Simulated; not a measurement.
**Photoemission of C(111) with SH on 25 % of the top atoms and H on the rest**

What would XPS and angle-resolved spectra of C(111) with SH on 25 % of the top atoms and H on the rest look like?

Program: an electronic-structure code. Level of theory: DFT, PBE, plane-wave PAW, scalar-relativistic; PAW set soft_1. Results are calculated unless marked as measured.

Report form: the programs' logs are mostly left out.

### 1. The structure

The cell holds 33 atoms: 8 H, 1 S and 24 C. Cell: a = 5.044 Å, b = 5.044 Å, c = 21.804 Å, α = 90.0°, β = 90.0°, γ = 60.0°. It derives from C. How the cell was made: terminated face; group: SH; share of top atoms: 0.25; rest: H; oxygen in back bonds: 0; lower face: H. Regions: ad, 5 atoms (1 S and 4 H); L1, 4 atoms (4 C); L2, 4 atoms (4 C); L3, 4 atoms (4 C); mid, 4 atoms (4 C); rest, 12 atoms (8 C and 4 H). Vacuum lies along c.

### 2. Relaxing the atoms

Levels and vacuum steps follow bond lengths, so the atoms are relaxed first. 12 atoms are held to stand for the bulk. A dipole correction cancels the field between unlike faces.

File input.yaml:

```yaml
crystal:
  lattice:
    - [5.044499777, 0.0, 0.0]
    - [2.5222498885, 4.3686649563, 0.0]
    - [0.0, 0.0, 21.8036689229]
  atoms:
    - { symbol: H, position: [0.257706424, 0.0, 0.678953115] }
    - { symbol: S, position: [0.0, 0.0, 0.665193962] }
    - { symbol: H, position: [0.5, 0.0, 0.63125472] }
    - { symbol: H, position: [0.0, 0.5, 0.63125472] }
    - { symbol: H, position: [0.5, 0.5, 0.63125472] }
    - { symbol: C, position: [0.0, 0.0, 0.584473602] }
    - { symbol: C, position: [0.5, 0.0, 0.584473602] }
    - { symbol: C, position: [0.0, 0.5, 0.584473602] }
[... 21 atom lines left out ...]
    - { symbol: H, position: [0.0, 0.0, 0.321046885] }
    - { symbol: H, position: [0.5, 0.0, 0.321046885] }
    - { symbol: H, position: [0.0, 0.5, 0.321046885] }
    - { symbol: H, position: [0.5, 0.5, 0.321046885] }
kpoints:
  mp_grid: { grid: [6, 6, 1] }
scf:
  occupations: { method: fermi_dirac, width: 0.02 }
  n_extra_bands: 23
hamiltonian:
  xc: pbe
  pseudopotentials: { kind: paw, paw: { folder: soft_1 } }
output:
  forces: true
  write_potential: true
  volumetric_format: []
efield:
  axis: 3
  dipole_correction: true
relax:
  f_tol: 0.03
  max_steps: 70
  constraints: [{ sites: [21, 22, 23, 24, 25, 26, 27, 28, 29, 30, 31, 32] }]
```

Command:

```console
$ dft run input.yaml --threads 4 --pin off --max-ram 11264MiB --backend cpu --events-out ev --progress --plain --runs-dir out
```

The job ended after 8.5 min (4 threads of Intel Xeon at 2.50GHz (Skylake/Cascade Lake), shared host; peak memory 1.4 GiB; 27 min of CPU time).

The steps of the relaxation:

```
step  energy less that of the first step (eV)  largest force component (eV/Å)
   1                                   0.0000                          4.0799
   2                                  -0.5056                          1.2392
   3                                  -0.5925                          0.6972
   4                                  -0.5963                          0.2905
   5                                  -0.6089                          0.1359
   6                                  -0.6104                          0.1187
   7                                  -0.6110                          0.1327
   8                                  -0.6124                          0.1726
   9                                  -0.6148                          0.1252
  10                                  -0.6078                          0.5909
  11                                  -0.6162                          0.0601
  12                                  -0.6170                          0.0461
  13                                  -0.6176                          0.0276
  14                                  -0.6178                          0.0833
  15                                  -0.6180                          0.0187
  16                                  -0.6180                          0.0186
```

Relaxation step 10 was tried and not accepted.

The atoms that moved most (Å):

```
atom      dx      dy      dz  length
  H1  -0.263  -0.603   0.131   0.671
  S2  -0.104   0.060   0.152   0.194
  H3   0.026   0.009   0.058   0.064
  H5   0.005  -0.028   0.057   0.064
  H4   0.000   0.000   0.056   0.056
 C13   0.002  -0.001   0.027   0.027
  C9   0.001  -0.005  -0.025   0.025
  C7   0.004   0.002  -0.024   0.025
```

Numbers from this step:

| Item | Value |
| --- | --- |
| free energy | -7050.2723 eV |
| Fermi energy | 2.759 eV |
| symmetry operations | 1 |
| gap on the k-mesh | 2.871 eV |
| ionisation potential, upper face | 4.789 eV |
| upper vacuum level less the lowest empty level (Kohn–Sham affinity) | 1.918 eV |
| ionisation potential, lower face | 3.695 eV |

The relaxation ends 19 meV an atom lower, with a largest force component of 0.019 eV/Å on the free atoms.

### 3. Layer-resolved bands, DOS and potential

This is the main run. States are solved along the surface zone's path and weighed by where they lie along the normal, since photoemission sees the top layers. The cell holds 4 small cells, so the bands are unfolded.

File input.yaml:

```yaml
crystal:
  lattice:
    - [5.044499777, 0.0, 0.0]
    - [2.5222498885, 4.3686649563, 0.0]
    - [0.0, 0.0, 21.8036689229]
  atoms:
    - { symbol: H, position: [0.2745797135, -0.1379911813, 0.6849435576] }
    - { symbol: S, position: [-0.0276291347, 0.0138362714, 0.6721738952] }
    - { symbol: H, position: [0.5042218203, 0.0019955776, 0.6338932489] }
    - { symbol: H, position: [-5.1129e-06, 0.5000684872, 0.6338404442] }
    - { symbol: H, position: [0.5041434845, 0.4936756431, 0.6338846789] }
    - { symbol: C, position: [-0.0004531133, 0.0001094114, 0.585238225] }
    - { symbol: C, position: [0.5006104055, 0.0003891305, 0.5833511687] }
    - { symbol: C, position: [0.0004315694, 0.4997584454, 0.5833485165] }
[... 21 atom lines left out ...]
    - { symbol: H, position: [0.0, 0.0, 0.321046885] }
    - { symbol: H, position: [0.5, 0.0, 0.321046885] }
    - { symbol: H, position: [0.0, 0.5, 0.321046885] }
    - { symbol: H, position: [0.5, 0.5, 0.321046885] }
kpoints:
  mp_grid: { grid: [6, 6, 1] }
scf:
  occupations: { method: fermi_dirac, width: 0.02 }
  n_extra_bands: 23
hamiltonian:
  xc: pbe
  pseudopotentials: { kind: paw, paw: { folder: soft_1 } }
output:
  forces: true
  write_potential: true
  volumetric_format: []
  dos:
    projected:
      site_lists:
        adsorbate: [1, 0, 2, 3, 4]
        layer_1: [5, 6, 7, 8]
        layer_2: [9, 10, 11, 12]
        layer_3: [13, 14, 15, 16]
        middle: [17, 18, 19, 20]
        other_layers: [21, 22, 23, 24, 25, 26, 27, 28, 29, 30, 31, 32]
    de: 0.05
    e_range: [-30, 12]
    method: { smearing: { sigma: 0.12, scheme: gaussian } }
  eigenstates:
    kpoints:
      - [0.33333333, -0.33333333, 0.0]
      - [0.25, -0.375, 0.0]
      - [0.16666667, -0.41666667, 0.0]
      - [0.08333333, -0.45833333, 0.0]
      - [0.0, 0.5, 0.0]
      - [-0.08333333, 0.45833333, 0.0]
      # [... 29 more points ...]
      - [0.25, 0.5, 0.0]
      - [0.29166667, -0.41666667, 0.0]
    e_range: [-8.0, 6.0]
    unfold:
      supercell_matrix: [[2, 0, 0], [0, 2, 0], [0, 0, 1]]
      layers:
        axis: 3
        edges: [0.137592, 0.423399, 0.423499, 0.577572, 0.577672, 0.868396]
efield:
  axis: 3
  dipole_correction: true
```

Wall time 3.1 min (4 threads); peak memory 1.9 GiB; 10 min of CPU time.

This step gave:

```yaml
fermi_energy: 2.756 eV
zero_of_energy: valence-band maximum
share_of_occupied_states_in_no_projected_shell: 0.0039 of the occupied states in the window
```

A(k,E), total over k along the path and E. Zero: valence-band maximum.

Ten even steps from '_' (0.01 eV⁻¹) to '@' (3.45 eV⁻¹), each cell a mean:
```
==--====::--****##**##@@@@@@##==--==**++========--::::----==
____..::::__..------::--------==**++==..--====--==--::..____
________::::..--==::==------==----==------::==**==::......__
__________::--__::==::::::::::====::::==--::..______________
..............--....::======--::..::==::________________....
____________..::++====------==--====....................____
__________________::==========--..__________________________
______________________..::::________________________________
____________________________________________________________
____________________________________________________________
____________________________________________________________
______________________--##++..______________________________
__________________..++++::--++--..__________________________
______________..--==**##@@@@**====::________________________
__________..----==**##**##++####==**==..____________________
________..--..::++**++**==****====::--**==..________________
______::::__..++==--++..____::++++----..==######++::________
__..--::....**====++::______..::++**--==--......--++==--..__
::==::----**++**++++..........--++==**----==++==--::======::
%%##==::--========::::::::::::::--==--==++==----==--..::++%%
++--::--++--::----..____________::::--::::++****++**++::++++
..::::==--::----..________________--::::..::..__::--**##::__
```
Columns: k along the path (Å⁻¹) from 0 to 3.93; rows upwards: E (eV) from -6.26 to 7.14.

A(k,E), top over k along the path and E. Zero: valence-band maximum.

Values in eV⁻¹, 12 rows by 16 columns, each cell a mean:
```
0.28 0.33 0.30 0.43 0.50 0.41 0.46 0.44 0.39 0.52 0.39 0.29 0.29 0.26 0.22 0.26
0.16 0.12 0.11 0.26 0.36 0.40 0.39 0.40 0.40 0.37 0.24 0.28 0.36 0.29 0.23 0.18
0.34 0.31 0.27 0.27 0.40 0.38 0.30 0.31 0.41 0.28 0.28 0.24 0.20 0.22 0.33 0.35
0.06 0.06 0.06 0.08 0.14 0.38 0.54 0.51 0.28 0.18 0.13 0.13 0.16 0.15 0.07 0.06
0.01 0.01 0.01 0.01 0.01 0.02 0.03 0.02 0.01 0.01 0.01 0.01 0.01 0.01 0.01 0.01
0.01 0.01 0.01 0.01 0.01 0.01 0.02 0.02 0.01 0.01 0.01 0.01 0.01 0.01 0.01 0.01
0.02 0.02 0.02 0.02 0.02 0.10 0.20 0.17 0.05 0.01 0.01 0.01 0.01 0.01 0.02 0.02
0.20 0.16 0.15 0.20 0.24 0.44 0.53 0.51 0.34 0.23 0.11 0.11 0.11 0.12 0.14 0.18
0.05 0.07 0.17 0.12 0.27 0.30 0.18 0.21 0.30 0.23 0.25 0.19 0.10 0.06 0.05 0.05
0.17 0.28 0.21 0.35 0.34 0.20 0.10 0.13 0.29 0.32 0.34 0.32 0.32 0.35 0.28 0.17
0.47 0.32 0.32 0.37 0.36 0.20 0.20 0.19 0.25 0.33 0.31 0.41 0.46 0.38 0.31 0.45
0.27 0.22 0.30 0.23 0.13 0.08 0.07 0.08 0.10 0.20 0.18 0.23 0.25 0.32 0.43 0.31
```
Columns: k along the path (Å⁻¹) from 0 to 3.93; rows upwards: E (eV) from -6.26 to 7.14.

A(k,E), middle over k along the path and E. Zero: valence-band maximum.

Values in eV⁻¹, 12 rows by 16 columns, each cell a mean:
```
0.22 0.30 0.18 0.31 0.51 0.69 0.97 0.85 0.44 0.34 0.33 0.55 0.41 0.45 0.23 0.22
0.03 0.03 0.05 0.05 0.08 0.11 0.13 0.12 0.14 0.29 0.44 0.50 0.76 0.28 0.09 0.04
0.05 0.04 0.04 0.06 0.06 0.08 0.12 0.11 0.06 0.08 0.10 0.05 0.04 0.02 0.04 0.05
0.01 0.01 0.01 0.01 0.04 0.07 0.07 0.07 0.07 0.04 0.03 0.03 0.03 0.03 0.01 0.01
0.00 0.00 0.00 0.00 0.01 0.01 0.02 0.02 0.01 0.01 0.01 0.01 0.01 0.00 0.00 0.00
0.00 0.00 0.00 0.01 0.01 0.02 0.05 0.04 0.02 0.01 0.01 0.01 0.01 0.00 0.00 0.00
0.00 0.00 0.01 0.02 0.04 0.45 0.90 0.78 0.22 0.03 0.01 0.01 0.01 0.01 0.00 0.00
0.02 0.02 0.03 0.27 0.56 1.03 1.08 1.05 0.89 0.58 0.08 0.03 0.03 0.02 0.01 0.01
0.01 0.04 0.39 0.27 0.75 1.03 1.14 1.16 0.88 0.54 0.84 0.62 0.28 0.08 0.02 0.01
0.11 0.43 0.20 0.73 0.84 0.67 0.08 0.23 0.83 0.80 0.42 0.48 0.70 0.81 0.41 0.09
1.04 0.52 0.69 0.82 0.89 0.31 0.25 0.24 0.57 0.73 0.84 0.67 0.50 0.38 0.49 0.98
0.33 0.41 0.60 0.47 0.43 0.05 0.05 0.05 0.17 0.45 0.33 0.55 0.68 0.68 0.77 0.41
```
Columns: k along the path (Å⁻¹) from 0 to 3.93; rows upwards: E (eV) from -6.26 to 7.14.

A(k,E), bottom over k along the path and E. Zero: valence-band maximum.

Values in eV⁻¹, 12 rows by 16 columns, each cell a mean:
```
0.39 0.55 0.37 0.32 0.43 0.50 0.60 0.55 0.41 0.41 0.43 0.73 0.50 0.37 0.38 0.41
0.02 0.02 0.43 0.31 0.21 0.22 0.24 0.22 0.25 0.28 0.63 0.38 0.38 0.18 0.05 0.02
0.01 0.01 0.02 0.49 0.42 0.18 0.22 0.21 0.15 0.67 0.28 0.03 0.02 0.01 0.01 0.01
0.00 0.00 0.01 0.02 0.36 0.68 0.62 0.65 0.67 0.11 0.02 0.01 0.01 0.01 0.00 0.00
0.00 0.00 0.00 0.01 0.02 0.05 0.11 0.08 0.03 0.01 0.01 0.00 0.00 0.00 0.00 0.00
0.00 0.00 0.00 0.01 0.01 0.02 0.05 0.04 0.02 0.01 0.01 0.00 0.00 0.00 0.00 0.00
0.00 0.00 0.00 0.01 0.03 0.28 0.60 0.51 0.13 0.02 0.01 0.01 0.01 0.00 0.00 0.00
0.00 0.01 0.01 0.13 0.32 0.81 1.00 0.97 0.60 0.32 0.04 0.01 0.01 0.01 0.01 0.00
0.01 0.02 0.19 0.15 0.54 0.62 0.31 0.40 0.63 0.43 0.47 0.36 0.17 0.04 0.01 0.01
0.06 0.23 0.15 0.52 0.59 0.27 0.06 0.10 0.46 0.47 0.47 0.40 0.44 0.47 0.22 0.05
0.74 0.45 0.53 0.64 0.61 0.26 0.25 0.24 0.37 0.53 0.43 0.56 0.62 0.47 0.37 0.67
0.37 0.42 0.53 0.41 0.18 0.04 0.04 0.05 0.08 0.32 0.25 0.29 0.28 0.50 0.77 0.45
```
Columns: k along the path (Å⁻¹) from 0 to 3.93; rows upwards: E (eV) from -6.26 to 7.14.

Peaks of A(k,E) at the labelled points: for each region the eleven nearest the zero at most, each over 6 % of that point's highest, less those above the energy where the solved bands run out; weight and spread sum the levels within three half widths or 0.3 eV, so near peaks share levels. Peaks of the spectral function, the first 40 of 110 rows:

```
point  weight on  E (eV)  A (1/eV)  weight near the peak  rms spread of levels (eV)
    K      total    -5.5     2.549                 0.695                          0
    K      total   -5.14     2.959                 1.869                      0.114
    K      total   -4.92     4.693                 2.467                      0.142
    K      total   -4.48      2.89                 1.378                      0.154
    K      total   -3.42     0.551                 0.153                      0.027
    K      total      -1     0.793                 0.245                          0
    K      total    3.88     0.697                 0.208                          0
    K      total     4.5     1.131                 0.345                          0
    K      total    5.58     0.748                 0.224                          0
    K      total    6.62     0.681                 0.202                      0.089
    K        top    -5.5     0.914                 0.269                          0
    K        top   -5.16     0.533                 0.225                      0.117
    K        top   -4.78     0.607                 0.478                      0.193
    K        top   -4.48     0.882                 0.387                       0.15
    K        top   -3.86     0.117                 0.037                      0.145
    K        top   -3.42     0.443                 0.135                      0.028
    K        top   -1.92     0.176                  0.07                       0.09
    K        top      -1     0.743                 0.231                          0
    K        top    3.88     0.624                 0.187                          0
    K        top     4.5     0.958                 0.294                          0
    K        top    5.58     0.601                 0.183                          0
    K     middle    -5.5     0.654                  0.16                          0
    K     middle   -4.92     2.606                 1.266                      0.124
    K     middle   -4.48     1.092                 0.623                      0.155
    K     middle     4.5     0.157                 0.048                          0
    K     bottom    -5.5      0.98                 0.266                          0
    K     bottom   -5.16     1.345                 0.736                      0.122
    K     bottom   -4.92     1.526                 0.854                      0.145
    K     bottom   -4.48     0.915                 0.368                       0.14
    Γ      total   -4.88     1.916                 0.714                      0.078
    Γ      total   -4.26     0.514                 0.284                      0.112
    Γ      total   -4.06     0.684                 0.284                      0.112
    Γ      total      -2     6.441                 1.982                      0.004
    Γ      total   -1.38     4.351                 1.168                      0.002
    Γ      total   -1.04     5.924                 1.866                      0.028
    Γ      total       0     6.412                 1.991                      0.005
    Γ      total    2.88     3.225                 0.983                          0
    Γ      total    3.42     2.237                 0.635                          0
    Γ      total    3.96     2.013                 0.554                          0
    Γ      total    4.44     3.183                 0.952                          0
```

The DOS has structure finer than the step of the table below, so its rows give means over 2 eV, whole bins alone (the curve runs from -22.3 to 7.62 eV). Peaks (eV: height): total -6.1: 13.0, -4.8: 15.7, -4.3: 14.3, 6.6: 14.0; C 2p -6.1: 11.1, -4.8: 13.2, -4.3: 11.5, -2.9: 9.84; C 2s -15.9: 3.45, -15.6: 3.52, -14.6: 4.70, -10.0: 3.44; H 1s -5.1: 1.43, -4.3: 1.82, 4.0: 2.03, 5.8: 1.33; S 3p -5.3: 0.682, -3.6: 1.01, -1.1: 2.83, 3.9: 2.41.

DOS against E, zero at the valence-band maximum; means over each step; values in states/eV/cell:

```
E (eV)   total    C 2p     C 2s    H 1s     S 3p     S 3s
   -20   0.939   0.223    0.685  0.0214  0.00171  0.00149
   -18    2.40   0.824     1.47  0.0676  0.00665   0.0115
   -16    3.67    1.34     2.12   0.119   0.0118   0.0562
   -14    4.72    1.73     2.27   0.241   0.0164    0.433
   -12    3.86    2.16     1.32   0.219   0.0127    0.113
   -10    5.12    3.24     1.50   0.272   0.0306   0.0473
    -8    6.92    5.24    0.925   0.559    0.127   0.0262
    -6    8.74    7.08    0.576   0.677    0.324   0.0451
    -4    11.1    9.03    0.397   0.898    0.592   0.0962
    -2    6.59    5.28    0.125   0.316    0.841  0.00878
     0   0.987   0.742   0.0142  0.0132    0.212   2.6e-4
     2  0.0825  0.0102  0.00304  0.0173  0.00139   2.1e-5
     4    3.69   0.626    0.255   0.746    0.525   0.0908
     6    8.85    2.58     1.32   0.776   0.0810   0.0249
```

This run's widths, added to any smearing of the DOS itself: Gaussian 0.15 eV, Lorentzian 0.05 eV plus 0.08 an eV of depth. The intensity by binding energy, zero at the valence-band maximum; values in % of the maximum within 13 eV:

```
binding energy (eV)  21.2 eV  100 eV  250 eV  1486.7 eV  9251.7 eV
                  0     6.77    7.09    4.67       2.79       1.38
                  2     54.6    57.2    38.9       21.5       8.26
                  4     91.6    98.9    69.8       52.5       36.7
                  6     80.9    84.2    55.6       40.8       25.2
                  8     55.8    67.4    50.5       46.5       31.1
                 10     25.5    56.8    52.5       61.6       45.6
                 12        -    49.3    49.0       65.3       55.3
                 14        -    59.9    68.0        105        100
                 16        -    52.4    58.5       77.3       57.9
                 18        -    34.0    38.2       48.7       33.9
                 20        -    16.8    19.5       24.9       17.0
                 22        -    4.20    4.74       6.13       4.37
```

[end of part 1 of 3]

[Logs are printed without paths, hosts, clocks, repeated set-up lines and the standing remarks that a program may print on its own settings, such as how far it seeks lower states.]

[Hosts, paths, dates, database ids (printed as entryN), source tags and the programs' standing remarks are cut or masked in the printed files.]

[Maps of the electrostatic potential energy from the program leave out the sawtooth potential of an applied field or a dipole correction, so their vacuum need not be flat; work functions include it.]
